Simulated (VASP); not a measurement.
The system is CrF2.

```
Cr F
1.0
     2.68209   -1.64417    0.00000
     2.68209    1.64417    0.00000
    -0.00264    0.00000    3.78231
Cr F
1 2
Direct
  0.00000 0.00000 0.00000
  0.68790 0.68790 0.28890
  0.31210 0.31210 0.71110
```

The cell comes from a database or a generator and needn't be the stable form of this composition.

Base run:

- Program: VASP 6.6.1
- Functional: PBEsol
- Potentials or basis: VASP PAW PBE potentials, release 64 (Cr_pv, F)
- Cutoff: 520 eV
- k mesh: 7 × 7 × 5
- Occupations: gaussian, width 0.05 eV
- Spin: no spin polarisation
- Hubbard terms: Cr d U = 2 eV

Its results: band gap on the k mesh 0.29 eV, indirect (least direct gap 0.52 eV); pressure -7.5 GPa; largest force 2.031 eV/Å.

Q: The run is repeated on the same cell with these changes: spin from no spin polarisation to collinear spin, random start; further incar settings from ALGO = Normal; EDIFF = 1e-06 to ALGO = Fast; EDIFF = 1e-06; NBANDS = 24. What comes out?

A: Band gap on the k mesh 0.66 eV, indirect (least direct gap 1.00 eV); pressure 3.6 GPa; net moment -4.00 μB per cell; site moments Cr -3.73; F -0.02 μB; largest force 1.470 eV/Å.

Caveats: the PAW data sets were made with another functional, which shifts forces and pressure a little; an odd mesh through Γ misses points on the zone boundary, where band edges often lie; a cell with one magnetic atom can't hold antiferromagnetic order, which such compounds often take (some runs).

Not every run made on this cell is shown here.

Of two timed runs behind this (PBEsol+U single point; inputs of 3 atoms), the shorter took 2 min of wall time and the longer 3.1 min, on one MPI rank of AMD EPYC 7R43 (Zen 3). Launch command: `mpirun -np 1 vasp_std > vasp.out`. The hosts were shared with other jobs.
